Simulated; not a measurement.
The calculation used an electronic-structure code, DFT PBE, scalar-relativistic, plane waves, PAW, and for the lanthanide a 4f-in-core norm-conserving potential. Settings: cutoff 690 eV, Γ-centred meshes spaced at most about 0.3 Å⁻¹, and about 0.25 Å⁻¹ or finer for metals (2π included), Gaussian smearing. No spin polarisation.

All energies are static (0 K, no zero-point motion).

Question: Which of these relaxed structures of HoAl3Br is the lowest in energy?
A.

```
CELL_PARAMETERS angstrom
3.88377 0.00000 0.00000
0.00000 3.88377 0.00000
0.00000 0.00000 7.71898
ATOMIC_POSITIONS crystal
Ho 0.00000 0.00000 0.20249
Al 0.50000 0.00000 0.88255
Al 0.00000 0.50000 0.88255
Al 0.00000 0.00000 0.62731
Br 0.50000 0.50000 0.33991
```

B.

```
CELL_PARAMETERS angstrom
5.07728 0.00000 0.00000
0.00000 5.07728 0.00000
0.00000 0.00000 5.07728
ATOMIC_POSITIONS crystal
Ho 0.00000 0.00000 0.00000
Al 0.50000 0.50000 0.00000
Al 0.00000 0.50000 0.50000
Al 0.50000 0.00000 0.50000
Br 0.50000 0.50000 0.50000
```

C.

```
CELL_PARAMETERS angstrom
2.61697 -5.51258 0.00000
2.61697 5.51258 0.00000
0.00000 0.00000 5.88165
ATOMIC_POSITIONS crystal
Ho 0.00000 0.00000 0.00000
Al 0.00000 0.00000 0.50000
Al 0.00000 0.50000 0.00000
Al 0.50000 0.00000 0.00000
Br 0.50000 0.50000 0.50000
```

Answer: A. The next of these, C, lies 0.76 eV/atom higher. Forms: A P4mm; C Cmmm; B antiperovskite type, Pm-3m. Counting Al or Ho atoms around Br (for each partner element, those within 1.25 times its shortest distance or 1.15 times the sum of covalent radii, where it is the nearest in units of that sum or under 1.3; a plus sign parts groups by distance over the sum of covalent radii): A has Br 4; C has Br 2+4; B has Br 6. All come from invented guesses.

Cells relaxed within their symmetry can be saddle points. Some structure types and database cells were kept out of the candidates from the start, so a known form may be missing.

The lanthanide is trivalent by construction, without f bands, f moments or other valences.
